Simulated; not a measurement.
Computed with DFT PBE, scalar-relativistic, plane waves, PAW. Settings: cutoff 420 eV, Γ-centred meshes spaced at most about 0.3 Å⁻¹, and about 0.25 Å⁻¹ or finer for metals (2π included), Gaussian smearing. Spin is collinear.

All energies are static (0 K, no zero-point motion).

Problem. Which of these relaxed structures of RuAuCl4 is the lowest in energy?
A.
(opposed moments near 0.4 μB)
```xyz
12
Lattice="6.6018 0.0000 0.0000 0.0000 3.6985 0.0000 -3.2463 0.0000 12.7983" Properties=species:S:1:pos:R:3 pbc="T T T"
Ru    3.3009    1.8493    0.0000
Au   -2.4347    0.0000    9.5987
Au   -0.8116    0.0000    3.1996
Ru    1.6778    1.8493    6.3992
Cl   -1.3945    1.8493   10.9358
Cl    4.7500    1.8493    1.8625
Cl    1.2722    0.0000   11.8510
Cl    2.0834    0.0000    0.9473
Cl    0.2287    1.8493    4.5366
Cl    3.1269    1.8493    8.2617
Cl    2.8953    0.0000    5.4519
Cl    0.4602    0.0000    7.3464
```

B.
(parallel moments up to 1.6 μB)
```xyz
6
Lattice="5.2867 0.0000 0.0000 0.0000 5.2867 0.0000 0.0000 0.0000 4.7785" Properties=species:S:1:pos:R:3 pbc="T T T"
Ru    0.0000    0.0000    2.3892
Au    2.6434    2.6434    2.3892
Cl    2.6434    0.0000    2.3892
Cl    2.6434    2.6434    0.0000
Cl    0.0000    2.6434    2.3892
Cl    0.0000    0.0000    0.0000
```

Solution. A. The other, B, lies 0.31 eV/atom higher. Forms: A Cmmm; B P4/mmm. Counting Cl atoms around Au and Ru (those within 1.25 times the shortest such distance or 1.15 times the sum of covalent radii; a plus sign parts nearer from farther groups): A has Ru 6, Au 4; B has Ru 2+4, Au 2+4. Both come from invented guesses. The lowest form computed isn't among them: it has space group P-1 (No. 2), 29.6 Å³/atom and lies 106 meV/atom below the best shown.

Weakly bound directions are ill-defined at this level, which has no dispersion term (Cmmm), and this can change margins and order among such cells. Spin–orbit coupling, which can matter for Au, is left out. Another magnetic order may lie lower. Cells relaxed within their symmetry can be saddle points. Some types were kept out of the candidates beforehand, so the set may lack a known form.
